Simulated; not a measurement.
# Y6NiAu7, a cell with a point defect

```yaml
crystal:
  lattice:
    - [6.72036, 3.80731, 1.93331]
    - [-6.84279, 3.97939, 2.01087]
    - [0.08782, -7.78184, 1.96269]
  atoms:
    - { symbol: Au, position: [0.45281, 0.76987, 0.92045] }
    - { symbol: Ni, position: [0.92257, 0.43427, 0.75332] }
    - { symbol: Au, position: [0.79758, 0.92495, 0.42194] }
    - { symbol: Au, position: [0.60491, 0.23441, 0.06108] }
    - { symbol: Au, position: [0.11362, 0.59122, 0.25038] }
    - { symbol: Au, position: [0.23152, 0.06928, 0.54158] }
    - { symbol: Au, position: [0.93052, 0.97486, 0.97310] }
    - { symbol: Au, position: [0.53840, 0.47730, 0.49036] }
    - { symbol: Y, position: [0.23568, 0.30347, 0.96483] }
    - { symbol: Y, position: [0.97393, 0.23299, 0.34705] }
    - { symbol: Y, position: [0.35542, 0.92930, 0.25287] }
    - { symbol: Y, position: [0.69382, 0.60693, 0.00253] }
    - { symbol: Y, position: [0.98948, 0.74341, 0.57404] }
    - { symbol: Y, position: [0.59438, 0.04258, 0.71907] }
```

Single point with RPBE, with U_eff = 5.09 eV on Ni d (all-electron-ortho-atomic projectors), no spin polarisation. Cutoff 420 eV, PAW datasets, 4×4×4 (shifted by 0.5, 0.5, 0.5 steps) k mesh, fermi-dirac filling (width 0.1 eV).

(1) What happens at the Fermi level?

(2) What do density and ELF say about some of the short contacts?

(3) Where is the largest force?

(4) What does the stress say?

Origin: a cell with a point defect, so it need not be a known compound. Caveats: no spin polarisation, so a magnetic state may lie lower; the k mesh is coarse if the cell is a metal; atoms or cell far from equilibrium; forces of this functional can be a tenth off on these datasets.

Answers

(1) It is a metal, with about 9 states/eV a cell as the mean within 0.25 eV of the Fermi level, mostly Y d (61 %).

(2) Au–Y at 2.47 Å: least valence density 0.56 e/Å³ and ELF 0.23 there. Au–Au at 2.70 Å: least valence density 0.42 e/Å³ and ELF 0.26 there. Ni–Y at 2.86 Å: least valence density 0.19 e/Å³ and ELF 0.16 there. These are pseudo-fields; inside the PAW spheres they differ from the all-electron ones.

(3) The largest is on Y11: 4.24 eV/Å, components (-0.79, 4.16, 0.05). It makes 154° with the line to a nearest neighbour, Au5 at 2.62 Å, pointing away from it.

(4) The pressure is 10.0 GPa (compression positive), so with the atoms held at these fractions the cell would first expand; the forces are large, so a full relaxation may end otherwise. The principal stresses 6.4, 9.9, 13.6 GPa differ, so its shape would change too.

Run time: the run behind this (14 atoms in its input) needed 4.3 min of wall time on 2 threads (processor not recorded). The program was a development build.
